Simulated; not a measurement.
Which arrangement of a defect in rocksalt PbS is lowest?

Calculated with an electronic-structure code (density functional theory, PAW, plane waves); no spin–orbit coupling unless a column names it. Supercell S33Pb32, charge 0, a = 11.800 Å, b = 11.800 Å, c = 11.800 Å, α = 90.00°, β = 90.00°, γ = 90.00°, the single k point (¼, ¼, ¼) without its symmetry partners. All starts hold the same atoms, so total energies compare directly. Each was relaxed with PBEsol in a fixed cell; other functionals are single points on PBEsol atoms.

Starts (places in fractions of the cell):
- start 1: an added S started as a split pair with a S atom at (0.250, 0.500, 0.500)
- start 2: S started in the widest void at (0.375, 0.375, 0.375)

**Question.** Which start is likely to end lowest, and by about how much?

**Answer.** All starts ended in one structure, by their energies and neighbours.

| start | PBEsol energy above the lowest (eV) | HSE06 energy above the lowest (eV) | moment (μB; PBEsol, HSE06) | nearest atoms at the end (Å) |
| --- | --- | --- | --- | --- |
| start 1 | 0.00 | 0.00 | 0 (no spin) | S 2.02, Pb 2.73, Pb 2.73, Pb 2.73 |
| start 2 | 0.00 | 0.00 | 0 (no spin) | S 2.02, Pb 2.73, Pb 2.73, Pb 2.73 |

In start 2 an atom moved over 1.2 Å, so the end is another structure than the start's name says.

Nearest atoms count from the first placed atom, else from the first vacant site. Each end is a point of small forces, not tested as a minimum, and a lower structure may exist that no start reached.

Timing: 4 timed runs behind this (inputs of 65 atoms) took 7.9 to 51 s of wall time each, on one NVIDIA GB200 or H100 GPU, with 4 to 8 threads of AMD EPYC 7R13 or Arm Neoverse V2. For example: PBEsol relaxation, 7.9 s on one NVIDIA GB200 GPU, with 8 threads; HSE06 single point (2 runs), 30 to 51 s each on one NVIDIA GB200 or H100 GPU, with 4 to 8 threads. Each time covers all that its run computed. The hosts were shared, so the times are rough. The program was a development build.
